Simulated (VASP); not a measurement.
Set up this calculation in VASP 6.6.1, as the native input.

| Item | Value |
| --- | --- |
| Task | single point |
| Functional | PBE |
| Potentials or basis | VASP PAW PBE potentials, release 64 (Sn_d, S) |
| Cutoff | 520 eV |
| k mesh | 8 × 8 × 8 |
| Occupations | fermi-dirac, width 0.02 eV |
| Spin | no spin polarisation |
| Dipole correction | no |
| Further INCAR settings | ALGO = Fast; EDIFF = 1e-06; NBANDS = 20 |

The structure of SnS2 lies in POSCAR:

```
SnS2
1.0
    0.0000000000      3.2147128692      3.2147128692
    3.2147128692      0.0000000000      3.2147128692
    3.2147128692      3.2147128692      0.0000000000
Sn S
1 2
Direct
    0.0000000000      0.0000000000      0.0000000000
    0.2500000000      0.2500000000      0.2500000000
    0.7500000000      0.7500000000      0.7500000000
```

The cell was built by a generator and needn't be a form met in nature.

The input as run:

INCAR

```
SYSTEM = SnS2
PREC = Accurate
ENCUT = 520
EDIFF = 1E-6
ISMEAR = -1
SIGMA = 0.02
LREAL = .FALSE.
LASPH = .TRUE.
NELM = 100
ALGO = Fast
ISIF = 2
LWAVE = .FALSE.
LCHARG = .TRUE.
GGA = PE
LELF = .TRUE.
LVHAR = .TRUE.
NBANDS = 20
```

KPOINTS

```
regular mesh
0
G
  8 8 8
  0 0 0
```

Potentials or basis: VASP PAW PBE potentials, release 64 (Sn_d, S).

Launch:

```sh
$ cat potpaw_PBE.64/Sn_d/POTCAR potpaw_PBE.64/S/POTCAR > POTCAR
$ mpirun -np 1 vasp_std > vasp.out
```

It gave:

```
Pressure               : 1.8 GPa
Band gap on the k mesh : none (metal or under the smearing width)
```

Wall time 28 s on 1 thread of Intel(R) Xeon(R) 6975P-C (Granite Rapids) (shared host), peak memory 0.21 GiB.
